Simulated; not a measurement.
## From Zn3SnO to Zn3GeO

Method: DFT PBE, scalar-relativistic, plane waves, PAW. All cells share a 420 eV cutoff and Γ-centred k meshes spaced at most about 0.3 Å⁻¹ (about 0.25 or finer for metals, 2π included). No spin polarisation.

Formation energies are uncorrected and refer to the elements' standard structures at the same level (O₂ as a molecule). The references include grey tin.

Zn3SnO in the antiperovskite type (Pm-3m (No. 221); invented) has a = 4.345 Å, 16.40 Å³/atom, shortest distance 2.17 Å (Zn–O), formation energy -0.12 eV/atom, no gap on its mesh:

Space group Pm-3m (No. 221). a = 4.345 Å, b = 4.345 Å, c = 4.345 Å, α = 90.00°, β = 90.00°, γ = 90.00°
```tsv
atom	site	symmetry	x	y	z
Zn	3c	4/mm.m	0.0000	0.5000	0.5000
Sn	1a	m-3m	0.0000	0.0000	0.0000
O	1b	m-3m	0.5000	0.5000	0.5000
```

**Question.** The element Ge takes the place of Sn, and the cell is relaxed in the same type. What changes?

**Answer.** Zn3GeO (invented) has a = 4.230 Å, 15.14 Å³/atom, shortest distance 2.12 Å (Zn–O), formation energy -0.08 eV/atom, no gap on its mesh. The volume per atom changes by -7.7 % and the formation energy by +0.03 eV/atom (from unrounded values). The covalent radius goes from 1.39 Å (Sn) to 1.20 Å (Ge), a change of -0.19 Å, and the nearest contact of that site goes from 3.07 Å (Sn–Zn) to 2.99 Å (Ge–Zn); the electronegativity goes from 1.96 to 2.01. The lowest form of Zn3SnO computed here is another, Pm (invented), 250 meV/atom lower. The lowest form of Zn3GeO computed here is another, P4/mmm (invented), 87 meV/atom lower.

```yaml
crystal:
  lattice:
    - [4.23011, 0.00000, 0.00000]
    - [0.00000, 4.23011, 0.00000]
    - [0.00000, 0.00000, 4.23011]
  atoms:
    - { symbol: Zn, position: [0.50000, 0.50000, 0.00000] }
    - { symbol: Zn, position: [0.50000, 0.00000, 0.50000] }
    - { symbol: Zn, position: [0.00000, 0.50000, 0.50000] }
    - { symbol: Ge, position: [0.00000, 0.00000, 0.00000] }
    - { symbol: O, position: [0.50000, 0.50000, 0.50000] }
```

The zero gap of Zn3GeO Pm-3m may come from the functional, which often closes small gaps. A cell with a lower form of its own composition isn't stable at this level. Some structure types and database cells were kept out of the candidates from the start, so a known form may be missing.
